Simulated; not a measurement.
**LaGe3, a known structure type with other elements, at an estimated volume**

```yaml
crystal:
  lattice:
    - [-3.98518, 0.00000, 0.00000]
    - [0.00000, -4.02974, 0.00000]
    - [0.00000, 2.01487, 10.08556]
  atoms:
    - { symbol: Ge, position: [0.50000, 0.90500, 0.81000] }
    - { symbol: Ge, position: [0.00000, 0.26500, 0.53000] }
    - { symbol: La, position: [0.50000, 0.77500, 0.55000] }
    - { symbol: Ge, position: [0.50000, 0.15500, 0.31000] }
    - { symbol: La, position: [0.00000, 0.00000, 0.00000] }
    - { symbol: Ge, position: [0.00000, 0.63200, 0.26400] }
    - { symbol: Ge, position: [0.50000, 0.54000, 0.08000] }
    - { symbol: Ge, position: [0.00000, 0.39400, 0.78800] }
```

Method: r2SCAN, no spin polarisation; PAW, plane waves to 500 eV, 7×7×7 Γ-centred mesh, fermi-dirac occupations (width 0.1 eV), atoms fixed.

(1) Is there a gap?

(2) Where is the largest force?

(3) Is it stable against the elements?

(4) How is the charge shared?

(5) Is the cell too large or too small?

Origin: a known structure type with other elements, at an estimated volume, so it need not be a known compound. Caveats: atoms or cell far from equilibrium; f levels without a U or exact exchange are poorly placed.

## Answers

(1) It is a metal, with about 4.7 states/eV a cell as the mean within 0.25 eV of the Fermi level, mostly Ge p (57 %) and La d (21 %).

(2) The largest is on La5: 2.90 eV/Å, components (0.00, 0.00, 2.90). It makes 134° with the line to a nearest neighbour, Ge1 at 2.76 Å.

(3) 0.02 eV an atom against the elements' usual phases (free molecules for gases, crystals otherwise, with no correction for O₂ or N₂), too near zero to call. Relaxing would lower it.

(4) Bader charges in e: La +1.19, Ge -0.69 to -0.13. In the mean La gives up most and Ge takes most.

(5) The pressure is 14.5 GPa (compression positive), so with the atoms held at these fractions the cell would first expand; the forces are large, so a full relaxation may end otherwise. The principal stresses 13.8, 14.6, 15.0 GPa differ, so its shape would change too.

Time and hardware: the run behind this (8 atoms in its input) took 3.4 min of wall time on one thread (processor not recorded). The program was a development build.
